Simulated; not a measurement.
Input

```yaml
crystal:
  lattice:
    - [-2.5241928768, 2.5241928768, 2.5241928768]
    - [2.5241928768, -2.5241928768, 2.5241928768]
    - [2.5241928768, 2.5241928768, -2.5241928768]
  atoms:
    - { symbol: K, position: [0.0, 0.0, 0.0] }
hamiltonian:
  xc: lda
  pseudopotentials:
    kind: paw
    paw:
      K: "pseudopotentials/K.paw"
basis:
  ecutwfc: 420
  fft_grid_basis: typed
kpoints:
  mp_grid: { grid: [13, 13, 13], shift: [0, 0, 0] }
magnetization:
  spin_polarized: false
scf:
  occupations: { method: fermi_dirac, width: 0.1 }
  lower_state_search: "off"
output:
  stress: true
  write_density: true
  write_potential: true
  elf: true
  volumetric_format: npy
```

Output

```
Warning: the record states the generating functional pbe (its physics header spells it `PBE`), which answers neither for hamiltonian.xc's functional nor for the lda family's — results may be inconsistent (PPs are generated against a specific XC)
Engine: dft, aarch64-unknown-linux-gnu
Pseudopotentials: kind: paw
Pseudopotential: K, paw, valence charge 9, recommended cutoff 420 eV (normal) 
Functional definition: SPW92
  exchange = slater_x
  correlation = pw_c
Crystal: 1 atoms, lattice volume = 64.332 Å³
Basis set: ecut = 420 eV, 1253 PW (Γ)
Bands: 9, of which v1, the nominal top of the filled ones, is band 5 counted from 1 (4 counted from 0)
Symmetry: 48 space group operations
Space group: Im-3m (ITA 229), of the structure as read, at distance tolerance 4.0e-5 Å
k-points: 84 of 2197
Non-local potential: K, projectors of the file, l = 0: 3, l = 1: 2, l = 2: 2
PAW form: soft (Blöchl's): semilocal exchange-correlation on the pseudo side does not see the compensation charge
PAW frozen core: K, regenerated for the run's functional, and the local potential with it (the file was generated under x = pbe(κ = 0.804, μ = 0.2195149727645171), c = pbe(β = 0.06672455060314922))
PAW one-centre angular grid: K, 110 points (default); XC on 64 Gauss nodes
Initial density: superposition of atomic densities (neutral atoms: chi_scale 0, normalization atom), corrected by the library's trained network
Initial wavefunctions: pseudopotential atomic-orbital guess
Functional: x = slater, c = lda
SCF iter   1: F=—  HF=-1496.263880 eV  |F-HF|=—  |Δ(HF+E_count)|=         —  Δρ=3.47e-3  dr2=2.82e-3  ethr=1.77e-3  ⟨swp⟩=5.1  Hψ=5527  notcnv=0
SCF iter   2: F=—  HF=-1496.263088 eV  |F-HF|=—  |Δ(HF+E_count)|=   7.92e-4  Δρ=1.89e-3  dr2=8.21e-4  ethr=3.14e-5  ⟨swp⟩=1.3  Hψ=1495  notcnv=0
SCF iter   3: F=—  HF=-1496.262985 eV  |F-HF|=—  |Δ(HF+E_count)|=   1.03e-4  Δρ=1.86e-4  dr2=2.83e-5  ethr=9.13e-6  ⟨swp⟩=1.5  Hψ=799  notcnv=0
SCF iter   4: F=—  HF=-1496.262992 eV  |F-HF|=—  |Δ(HF+E_count)|=   6.69e-6  Δρ=8.92e-5  dr2=3.80e-6  ethr=3.15e-7  ⟨swp⟩=2.5  Hψ=1144  notcnv=0
SCF iter   5: F=—  HF=-1496.262996 eV  |F-HF|=—  |Δ(HF+E_count)|=   4.67e-6  Δρ=2.68e-5  dr2=3.48e-7  ethr=4.22e-8  ⟨swp⟩=2.2  Hψ=1148  notcnv=0
SCF iter   6: F=-1496.262996 eV  HF=-1496.262996 eV  |F-HF|=2.64e-11  |Δ(HF+E_count)|=   5.21e-8  Δρ=4.11e-6  dr2=1.52e-8  ethr=1.11e-9  ⟨swp⟩=8.0  Hψ=5192  notcnv=0
SCF 1 converged in 6 iterations: F = -1496.262996 eV  dr2 = 1.52e-8
SCF converged after 6 iterations
Free energy (F): -1496.262996 eV
Harris-Foulkes:  -1496.262996 eV  (|F-HF|=2.64e-11)
Internal energy: -1496.238613 eV  (E = F + TS)
E sigma→0 (E₀):  -1496.250805 eV
Entropy (-TS):   -0.024384 eV (-24.384 meV/atom)
Fermi energy:    2.143740 eV
--- Per-component energies (eV) ---
  E_band       = -138.031425
  E_kinetic    = 251.935318
  E_local      = -725.631283  (includes V_loc(G=0)·N_el)
  E_nonlocal   = 15.788460
  E_hartree    = 256.007301
  E_xc         = -131.453604
  E_vxc        = -161.539463  (∫ρ·V_xc dr)
  E_paw        = -742.740850  (= ΣΔE_a)
  E_vpaw       = -30.596539  (= ΣTr[D̂ρ^β])
  E_aug_tail   = -0.000003  (compensation charges beyond the density's cutoff)
  E_ewald      = -420.401451
  E_core_change = 0.257500  (= ΣΔE_core)
  E_smearing   = -0.024384  (= −TS)
  E_closure    = -0.000000  (closes the sum)
  Σ components = -1496.262996   (vs F -1496.262996, Δ=0.00e0)
--- Stress (GPa, compression-positive) ---
       -0.005748      -0.000000       0.000000
        0.000000      -0.005748      -0.000000
       -0.000000      -0.000000      -0.005748
  P = ⅓ Tr σ = -0.0057 GPa (-0.057 kbar)
--- Band table (eV; the first three rows and the last of 84) ---
  k-point 0: bands = ["-29.6574", "-13.2856", "-13.2856", "-13.2856", "-0.2267", "6.4130", "6.4130", "6.4130", "7.4260"]
  k-point 1: bands = ["-29.6569", "-13.2921", "-13.2877", "-13.2856", "-0.1438", "6.3157", "6.3160", "6.4818", "7.2865"]
  k-point 2: bands = ["-29.6556", "-13.3103", "-13.2936", "-13.2856", "0.1006", "5.9211", "6.0782", "6.6861", "7.1652"]
  k-point 83: bands = ["-29.6430", "-13.3651", "-13.3640", "-13.3640", "3.6603", "3.7613", "5.9076", "5.9371", "5.9371"]
```

Command:

```sh
dft run input.yaml --threads 2 --pin off --max-ram 5120MiB --backend cpu --events-out ev --progress --plain --runs-dir out
```

On 2 threads of Arm Neoverse V2 (shared host) this took about 1.2 s of wall time and 2.3 s of CPU time, with 0.31 GiB at the peak.
